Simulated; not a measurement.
## Phonon spectrum of Si3O

Method: DFT PBE, scalar-relativistic, plane waves, PAW. Cutoff 420 eV, 12×12×12 k-points (Γ-centred), Fermi-Dirac smearing of 0.15 eV. No spin polarisation. Phonons by linear response, acoustic sum rule imposed.

The cell, relaxed at this level:
```xyz
8
Lattice="2.7697 1.5991 3.8919 -2.7697 1.5991 3.8919 0.0000 -3.1981 3.8919" Properties=species:S:1:pos:R:3 pbc="T T T"
Si   -1.2705   -1.5991    4.8649
Si    2.0201   -0.3007    4.8649
Si   -0.7496    1.8998    4.8649
Si    1.2705    1.5991    6.8108
Si   -2.0201    0.3007    6.8108
Si    0.7496   -1.8998    6.8108
O     0.0000    0.0000    5.8378
O     0.0000    0.0000    0.0000
```

Its imaginary modes show that this cell, built by swapping an element in a database structure, isn't a minimum of the energy. In a metal, frequencies and elastic constants depend on the k mesh and the smearing, soft modes and shear constants most. Spin polarisation was left out, and a magnetic state may lie lower. The q mesh is coarse, so values between its points are rough. A semilocal functional can close a gap that the real compound has.

Force constants from linear response on a 2×2×2 q mesh.

Path: Γ–T–H2 | H0–L–Γ–S0 | S2–F–Γ. Distance along the path (Å⁻¹), then the branches (cm⁻¹, negative for imaginary):
```
0.000  -463 -463 -345 -345 -225 -185 -150 -150 -20 -20 0 0 0 132 132 191 196 196 210 224 254 333 333 337
0.202  -445 -445 -373 -373 -243 -222 -146 -146 -51 -51 50 50 81 143 143 194 194 202 211 220 258 330 330 333
0.404  -430 -430 -406 -406 -286 -285 -135 -135 -71 -71 82 82 152 163 163 197 197 206 216 231 265 318 319 319
0.605  -448 -448 -404 -404 -331 -325 -116 -116 -85 -85 112 112 159 159 205 208 218 229 229 247 270 295 298 298
0.807  -430 -430 -430 -430 -344 -344 -98 -98 -98 -98 139 139 139 139 211 211 246 246 267 267 267 267 273 273
0.932  -434 -434 -430 -430 -340 -340 -104 -104 -92 -92 117 117 154 154 212 212 240 240 258 258 270 270 283 283
1.058  -443 -443 -433 -433 -330 -330 -112 -112 -82 -82 97 97 161 161 209 209 229 229 248 248 271 271 295 295
1.183  -452 -452 -437 -437 -317 -317 -121 -121 -77 -77 86 86 161 161 194 194 227 227 241 241 274 274 306 306
1.308  -458 -458 -442 -442 -303 -303 -131 -131 -81 -81 86 86 154 154 182 182 222 222 239 239 276 276 315 315
1.387  -459 -459 -445 -445 -294 -294 -136 -136 -84 -84 84 84 144 144 182 182 218 218 240 240 276 276 320 320
1.546  -462 -462 -443 -443 -276 -276 -142 -142 -87 -87 72 72 124 124 187 187 211 211 245 245 273 273 328 328
1.704  -468 -468 -432 -432 -259 -259 -135 -135 -86 -86 56 56 115 115 182 182 208 208 247 247 268 268 334 334
1.862  -472 -472 -423 -423 -249 -249 -124 -124 -92 -92 59 59 125 125 170 170 205 205 245 245 265 265 338 338
2.030  -478 -463 -432 -410 -248 -246 -129 -112 -101 -82 53 66 122 138 155 172 196 206 240 252 253 277 338 338
2.207  -477 -449 -430 -384 -243 -236 -125 -123 -71 -38 30 62 107 128 146 158 184 209 228 245 257 303 337 338
2.384  -470 -458 -386 -361 -234 -218 -140 -99 -69 -54 20 71 99 108 134 147 190 212 216 245 251 323 335 337
2.561  -464 -463 -351 -347 -226 -193 -148 -138 -50 -49 12 42 57 130 134 170 196 210 214 223 253 332 333 337
2.760  -465 -464 -352 -348 -226 -196 -148 -130 -58 -53 -10 56 63 128 134 162 194 210 221 222 253 332 333 337
2.981  -478 -468 -393 -366 -236 -224 -140 -88 -80 -47 48 69 89 121 133 153 177 213 217 247 257 327 328 338
3.202  -487 -475 -429 -388 -252 -249 -143 -124 -86 -80 -42 109 109 128 144 182 206 212 221 238 265 313 322 338
3.423  -485 -482 -433 -406 -276 -276 -156 -126 -91 -81 60 68 116 150 158 203 214 226 231 246 253 293 315 337
3.533  -489 -478 -425 -413 -287 -287 -151 -118 -93 -72 48 75 124 160 160 199 220 222 235 235 267 282 311 336
3.596  -491 -475 -420 -416 -292 -292 -145 -114 -94 -58 36 79 131 160 162 197 207 226 237 237 274 276 308 335
3.659  -493 -474 -418 -416 -295 -295 -138 -113 -96 -26 26 82 139 161 162 192 194 230 237 242 270 281 304 335
3.721  -494 -472 -419 -413 -297 -297 -133 -114 -97 16 45 83 148 160 162 178 192 232 237 247 264 288 300 335
3.784  -494 -472 -419 -412 -298 -297 -131 -115 -97 12 56 84 155 156 162 172 191 234 236 250 260 292 296 334
3.996  -476 -457 -425 -419 -288 -287 -131 -119 -82 -46 69 82 146 148 160 166 196 204 240 246 272 300 303 335
4.208  -446 -442 -418 -416 -263 -257 -134 -123 -61 -50 68 84 121 130 152 160 172 207 226 250 264 318 319 335
4.420  -457 -457 -369 -368 -237 -216 -146 -121 -67 -54 43 64 88 130 137 158 184 212 218 235 254 329 331 335
4.631  -463 -463 -345 -345 -225 -185 -150 -150 -20 -20 0 0 0 132 132 191 196 196 210 224 254 333 333 337
```

Whether Si3O exists in this form wasn't checked.

Cost: 1 run of about 40 core-minutes, on Intel Xeon 6975P-C (Granite Rapids) (shared hosts).